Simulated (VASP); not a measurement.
Sb4C3:

```
Sb C
1.0
     3.43414    0.00000    0.00000
    -1.71707    2.97405    0.00000
     0.00000    0.00000   13.55058
Sb C
4 3
Direct
  0.33333 0.66667 0.37138
  0.66667 0.33333 0.62862
  0.66667 0.33333 0.87527
  0.33333 0.66667 0.12473
  0.00000 0.00000 0.24493
  0.00000 0.00000 0.75507
  0.00000 0.00000 0.50000
```

The cell was built by a generator and needn't be a form met in nature.

The cell isn't the ideal one: species swapped into the Nb3S4 type (P-3m1, No. 164).

* Program: VASP 6.6.1
* Task: relaxation of cell and atoms
* Functional: PBE
* Potentials or basis: VASP PAW PBE potentials, release 64 (Sb, C)
* Cutoff: 600 eV
* k mesh: 6 × 6 × 2
* Occupations: gaussian, width 0.1 eV
* Spin: no spin polarisation

At the start: pressure -10.6 GPa; volume 19.77 Å³/atom.

**Question.** Where does the relaxation end?

**Answer.** Over 38 steps the energy falls by 312.1 meV/atom and the volume is 18.45 Å³/atom (-6.7 %); space group P-3m1 (No. 164, to 0.05 Å).

The path:
```tsv
step	energy change (eV)	largest force (eV/Å)	pressure (GPa)	volume (Å³)
1	0.0000	1.9197	-10.55	138.40
2	-0.9263	2.5525	8.90	113.67
3	-1.1562	1.9223	0.85	120.14
4	-1.4924	0.9927	3.61	117.98
5	-1.5247	0.9283	5.18	117.19
6	-1.8021	0.9569	0.95	124.33
7	-1.9355	0.9325	-1.83	131.95
8	-1.9519	0.8596	-2.84	135.56
9	-2.0615	0.5272	0.14	136.22
10	-2.0744	0.4211	-0.64	136.07
11	-2.1168	0.1883	0.13	134.56
12	-2.1175	0.1890	0.25	134.36
13	-2.1196	0.0686	-0.46	134.91
14	-2.1197	0.0615	-0.33	134.80
15	-2.1222	0.0679	-0.25	134.31
16	-2.1274	0.1304	0.03	132.82
17	-2.1254	0.2483	0.67	129.87
18	-2.1286	0.1738	0.27	131.69
19	-2.1308	0.1713	0.18	131.57
20	-2.1347	0.1622	-0.05	131.23
21	-2.1312	0.3335	-0.49	130.52
22	-2.1352	0.1579	-0.17	131.04
23	-2.1375	0.1619	-0.12	130.83
24	-2.1440	0.1751	0.04	130.19
25	-2.1547	0.2060	0.41	128.92
26	-2.1609	0.2817	1.34	126.40
27	-2.1617	0.2601	1.06	127.07
28	-2.1661	0.2503	0.87	127.14
29	-2.1733	0.2238	0.32	127.34
30	-2.1736	0.2153	0.16	127.40
31	-2.1760	0.1720	0.18	127.52
32	-2.1805	0.0667	0.23	127.90
33	-2.1778	0.2016	0.35	128.66
34	-2.1813	0.0398	0.26	128.15
35	-2.1833	0.0297	0.04	128.65
36	-2.1843	0.0490	-0.32	129.51
37	-2.1843	0.0453	-0.27	129.36
38	-2.1848	0.0207	0.08	129.12
```

Final structure:
```cif
data_structure
_symmetry_space_group_name_H-M 'P 1'
_symmetry_Int_Tables_number 1
_cell_length_a 3.4110
_cell_length_b 3.4110
_cell_length_c 12.8147
_cell_angle_alpha 90.000
_cell_angle_beta 90.000
_cell_angle_gamma 120.000
_cell_volume 129.12
loop_
_atom_site_label
_atom_site_type_symbol
_atom_site_fract_x
_atom_site_fract_y
_atom_site_fract_z
_atom_site_occupancy
Sb1 Sb 0.33333 0.66667 0.38609 1
Sb2 Sb 0.66667 0.33333 0.61391 1
Sb3 Sb 0.66667 0.33333 0.88091 1
Sb4 Sb 0.33333 0.66667 0.11909 1
C1 C 0.00000 0.00000 0.19378 1
C2 C 0.00000 0.00000 0.80622 1
C3 C 0.00000 0.00000 0.50000 1
```

Caveat: this functional lacks dispersion, which binds the layers, so the pressure and a relaxed spacing across them are unreliable.

Cost: the PBE cell relaxation behind this (7 atoms in its input) needed 13 min of wall time on one MPI rank of Intel Xeon Platinum 8488C (Sapphire Rapids). The command was `mpirun -np 1 vasp_std > vasp.out`. The host was shared with other jobs, which can slow a run.
